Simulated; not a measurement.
The computed numbers are results of PBEsol, scalar-relativistic (collinear spin) in a plane-wave PAW code at 600 eV, Γ-centred 8×8×8 mesh, 0.05 eV Gaussian smearing; PAW files: the program's generated set soft_2.

A compound XCrSi has these computed properties.

```yaml
Space_group: P-6m2 (No. 187)
Conventional_cell: a = 4.316 Å, b = 4.316 Å, c = 4.464 Å, α = 90.00°, β = 90.00°, γ = 120.00°
Volume: 24.00 Å³/atom
Band_gap: zero (metallic)
Density_of_states_at_the_Fermi_level: 0.72 states/(eV·atom)
Magnetic_state: ferromagnetic (the only order tried)
Site_spin_moments: Cr 3.01; Si -0.08 μB
Spin_moment_of_the_cell: 3.36 μB
f_electrons_orthogonalised_atomic_orbitals: X 0.45
Formation_energy_from_the_elements_0_K_uncorrected: -0.07 eV/atom
```

Sites: X on 1a, Cr on 1f, Si on 1d.

Which element is X?
A. Ac
B. Ra
C. Pa
D. Th

A. X is Ac, so the compound is AcCrSi.

The cell came from substitution into a structure type; whether the compound takes it is for experiment to say.

No spin–orbit coupling, a notable omission for heavy elements. The run wasn't fully tested for a lower electronic state. Site moments are of spin, integrated over atomic spheres. No antiparallel order was tried.

Timing: the run behind this (3 atoms in its input, 2 SCF iterations) took 90 s on 4 threads of Arm Neoverse N1, with a peak memory of 1.1 GiB. The command was `dft run input.yaml --threads 4 --pin off --max-ram 4096MiB --backend cpu --events-out ev --progress --plain --runs-dir out`. The host was shared, so the time is rough. The program was a development build.
